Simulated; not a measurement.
Input

```yaml
crystal:
  lattice:
    - [-2.1125, 2.1125, 2.1125]
    - [2.1125, -2.1125, 2.1125]
    - [2.1125, 2.1125, -2.1125]
  atoms:
    - { symbol: Na, position: [0.0, 0.0, 0.0] }
hamiltonian:
  xc: r2scan
  pseudopotentials:
    kind: paw
    paw:
      Na: "pseudopotentials/Na.paw"
basis:
  ecutwfc: 500
  fft_grid_basis: typed
kpoints:
  mp_grid: { grid: [3, 3, 3], shift: [0, 0, 0] }
magnetization:
  spin_polarized: false
scf:
  occupations: { method: fermi_dirac, width: 0.1 }
  lower_state_search: "off"
output:
  stress: true
```

Terminal output

```
Engine: dft, aarch64-unknown-linux-gnu
Pseudopotentials: kind: paw
Pseudopotential: Na, paw, valence charge 9, recommended cutoff 500 eV (meta_gga) 
Functional definition: r2SCAN
  parameter k0 = 0.174
  parameter k1 = 0.065
  parameter a1 = 4.9479
  exchange = r2scan_x(k0 = k0, k1 = k1, a1 = a1)
  correlation = r2scan_c
Crystal: 1 atoms, lattice volume = 37.709 Å³
Basis set: ecut = 500 eV, 959 PW (Γ), exchange–correlation on 108×108×108 points (64 copies of the dense FFT grid, shifted against one another)
Bands: 9, of which v1, the nominal top of the filled ones, is band 5 counted from 1 (4 counted from 0)
Symmetry: 48 space group operations
Space group: Im-3m (ITA 229), of the structure as read, at distance tolerance 3.4e-5 Å
k-points: 4 of 27
Non-local potential: Na, projectors of the file, l = 0: 3, l = 1: 2, l = 2: 1
PAW form: soft (Blöchl's): semilocal exchange-correlation on the pseudo side does not see the compensation charge
PAW frozen core: Na, regenerated for the run's functional (the file was generated under x = pbe(κ = 0.804, μ = 0.2195149727645171), c = pbe(β = 0.06672455060314922))
PAW one-centre angular grid: Na, 302 points (default); XC on 339 of its mesh's 2595 points in the sphere
Initial density: superposition of atomic densities (neutral atoms: chi_scale 0, normalization atom), corrected by the library's trained network
Initial wavefunctions: pseudopotential atomic-orbital guess
Functional: x = r2scan, c = r2scan; τ floored in thin density (d = 2e-4 eV/Å³)
SCF iter   1: F=-1488.770427 eV  HF=-1488.780661 eV  |F-HF|=1.02e-2  |Δ(HF+E_count)|=         —  Δρ=7.18e-3  dr2=8.61e-3  dr2_τ=1.19e-4  ethr=1.77e-3  ⟨swp⟩=5.0  Hψ=227  notcnv=0
SCF iter   2: F=-1488.774568 eV  HF=-1488.774344 eV  |F-HF|=2.24e-4  |Δ(HF+E_count)|=   6.32e-3  Δρ=1.42e-3  dr2=3.65e-4  dr2_τ=2.19e-4  ethr=9.57e-5  ⟨swp⟩=2.0  Hψ=104  notcnv=0
SCF iter   3: F=-1488.774688 eV  HF=-1488.774636 eV  |F-HF|=5.14e-5  |Δ(HF+E_count)|=   2.92e-4  Δρ=4.12e-4  dr2=2.65e-5  dr2_τ=7.78e-6  ethr=4.06e-6  ⟨swp⟩=2.0  Hψ=54  notcnv=0
iter 4 did not close the SCF: its close was put off for the readings that it lacked (scf_convergence_deferred on its scf_iter line)
SCF iter   4: F=-1488.774692 eV  HF=-1488.774692 eV  |F-HF|=3.42e-8  |Δ(HF+E_count)|=   5.58e-5  Δρ=1.89e-5  dr2=8.60e-8  dr2_τ=8.49e-9  ethr=2.95e-7  ⟨swp⟩=2.2  Hψ=55  notcnv=0
iter 5 did not close the SCF: its close was put off for the readings that it lacked (scf_convergence_deferred on its scf_iter line)
SCF iter   5: F=-1488.774692 eV  HF=-1488.774692 eV  |F-HF|=2.49e-9  |Δ(HF+E_count)|=   2.29e-8  Δρ=2.39e-6  dr2=1.19e-9  dr2_τ=3.08e-10  ethr=9.56e-10  ⟨swp⟩=2.0  Hψ=55  notcnv=0
SCF iter   6: F=-1488.774692 eV  HF=-1488.774692 eV  |F-HF|=1.34e-11  |Δ(HF+E_count)|=   2.78e-9  Δρ=3.40e-7  dr2=2.35e-11  dr2_τ=6.76e-13  ethr=1.33e-11  ⟨swp⟩=2.0  Hψ=107  notcnv=0
SCF 1 converged in 6 iterations: F = -1488.774692 eV  dr2 = 2.35e-11
SCF converged after 6 iterations
Free energy (F): -1488.774692 eV
Harris-Foulkes:  -1488.774692 eV  (|F-HF|=1.34e-11)
Internal energy: -1488.761944 eV  (E = F + TS)
E sigma→0 (E₀):  -1488.768318 eV
Entropy (-TS):   -0.012748 eV (-12.748 meV/atom)
Fermi energy:    1.982938 eV
--- Per-component energies (eV) ---
  E_band       = -252.974195
  E_kinetic    = 119.973077
  E_local      = -1450.606751  (includes V_loc(G=0)·N_el)
  E_nonlocal   = 115.897189
  E_hartree    = 531.821075
  E_xc         = -35.733542
  E_vxc        = -53.759957  (∫ρ·V_xc dr)
  E_paw        = -267.755670  (= ΣΔE_a)
  E_vpaw       = -52.954092  (= ΣTr[D̂ρ^β])
  E_aug_tail   = -0.000001  (compensation charges beyond the density's cutoff)
  E_vtau       = 4.834014  (kinetic-family band-sum trace: ∫τ·v_τ [+ j·A + Jᵃ·Aᵃ] dr)
  E_ewald      = -502.331052
  E_core_change = -0.026267  (= ΣΔE_core)
  E_smearing   = -0.012748  (= −TS)
  E_closure    = 0.000000  (closes the sum)
  Σ components = -1488.774692   (vs F -1488.774692, Δ=0.00e0)
--- Stress (GPa, compression-positive) ---
       -0.364222      -0.000000      -0.000000
        0.000000      -0.364222      -0.000000
       -0.000000      -0.000000      -0.364222
  P = ⅓ Tr σ = -0.3642 GPa (-3.642 kbar)
```

Launched by

```sh
dft run input.yaml --threads 2 --pin off --max-ram 5120MiB --backend cpu --events-out ev --progress --plain --runs-dir out
```

On 2 threads of Arm Neoverse V2 (shared host) this took about 0.57 s of wall time and 0.97 s of CPU time, with 0.32 GiB at the peak.
